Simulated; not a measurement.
**La: single run**

The command:

```bash
dft run input.yaml --threads 1 --pin off --max-ram 2560MiB --backend cpu --events-out ev --progress --plain --runs-dir out
```

The input file (plane waves):

```yaml
crystal:
  lattice:
    - [1.97033647, 3.29152695, -0.04770332]
    - [-1.95010316, 3.27984592, -0.02748302]
    - [-0.03206853, -0.06884472, 6.3907198]
  atoms:
    - { symbol: La, position: [0.335459, 0.309228, 0.239833] }
    - { symbol: La, position: [0.675816, 0.678541, 0.743774] }
kpoints:
  mp_grid: { grid: [5, 5, 3], shift: [0.5, 0.5, 0.0] }
magnetization:
  spin_polarized: false
scf:
  occupations: { method: methfessel_paxton, width: 0.2362 }
  max_iter: 100
hamiltonian:
  pseudopotentials: { kind: paw }
  xc: pbesol
basis:
  ecutwfc: "120 eV"
output:
  forces: true
  stress: true
  eigenvalues: true
```

Origin of the cell: a known structure type with other elements, at an estimated volume, so it need not be a known compound.

Output (shortened):

```
Warning: basis.ecutwfc = 120 eV is below the records' recommended 420 eV, and the density's cutoff is lower with it unless basis.ecutrho_ratio is high enough to keep the records' density cuto […]
Pseudopotentials: kind: paw
Pseudopotential: La, paw, valence charge 11, recommended cutoff 420 eV (normal), La.paw
Functional definition: PBEsol
  exchange = pbesol_x
  correlation = pbesol_c
Crystal: 2 atoms, lattice volume = 82.308 Å³
Basis set: ecut = 120 eV, 247 PW (Γ), exchange–correlation on 30×30×48 points (8 copies of the dense FFT grid, shifted against one another)
Bands: 15, of which v1, the nominal top of the filled ones, is band 11 counted from 1 (10 counted from 0)
Symmetry: 2 space group operations
Space group: P-1 (ITA 2), of the structure as read, at distance tolerance 4.3e-5 Å
k-points: 38 of 75
Initial density: superposition of atomic densities (neutral atoms: chi_scale 0, normalization atom), corrected by the library's trained network
Functional: x = pbesol(κ = 0.804, μ = 0.123457), c = pbesol(β = 0.046)
SCF iter   1: F=—  HF=-12314.576949 eV  Δρ=3.42e-2  dr2=3.13e-1
SCF iter   2: F=—  HF=-12314.579758 eV  S|Δr|=    0.00e0  Δρ=1.89e-2  dr2=9.91e-2
SCF iter   3: F=—  HF=-12314.572849 eV  S|Δr|=    0.00e0  Δρ=5.74e-4  dr2=1.63e-4
SCF iter   4: F=—  HF=-12314.572895 eV  S|Δr|=    0.00e0  Δρ=1.03e-4  dr2=1.48e-5
SCF iter   5: F=—  HF=-12314.571623 eV  S|Δr|=    0.00e0  Δρ=2.43e-5  dr2=7.21e-7
SCF iter   6: F=-12314.571623 eV  HF=-12314.571623 eV  S|Δr|=    0.00e0  Δρ=4.28e-6  dr2=1.43e-8
SCF 1 converged in 6 iterations: F = -12314.571623 eV  dr2 = 1.43e-8
SCF converged after 6 iterations
Stability not checked: this state was not tested for a lower state beside it, because cold or Methfessel-Paxton smearing, or corrected tetrahedra, fill the levels in a way that the test cannot read (fill_not_monotonic; […]
Free energy (F): -12314.571623 eV
Harris-Foulkes:  -12314.571623 eV  (|F-HF|=1.86e-9)
Internal energy: -12314.567194 eV  (E = F + TS)
E sigma→0 (E₀):  -12314.570516 eV
[… 17 lines left out …]
  Σ components = -12314.571623   (vs F -12314.571623, Δ=0.00e0)
--- Forces (eV/Å), atoms counted from 1 ---
  atom   1  La    -0.017635     0.109452     0.061934
  atom   2  La     0.017635    -0.109452    -0.061934
  max |Σ_I F_I| component: 0.00e0 eV/Å
--- Stress (GPa, compression-positive) ---
       -1.992865      -0.178041       0.146735
       -0.178041      -2.301196       0.080529
        0.146735       0.080529      -3.083261
  P = ⅓ Tr σ = -2.4591 GPa (-24.591 kbar)
```

Question: What went wrong?

Answer: It holds a cutoff far too low: `basis.ecutwfc` typed as "120 eV". Self-consistency was reached. Its numbers aren't properties of the system.

Time: 0.72 s on 1 thread of Arm Neoverse V2, with other jobs on the host, peak memory 0.26 GiB, from the program's own first density.
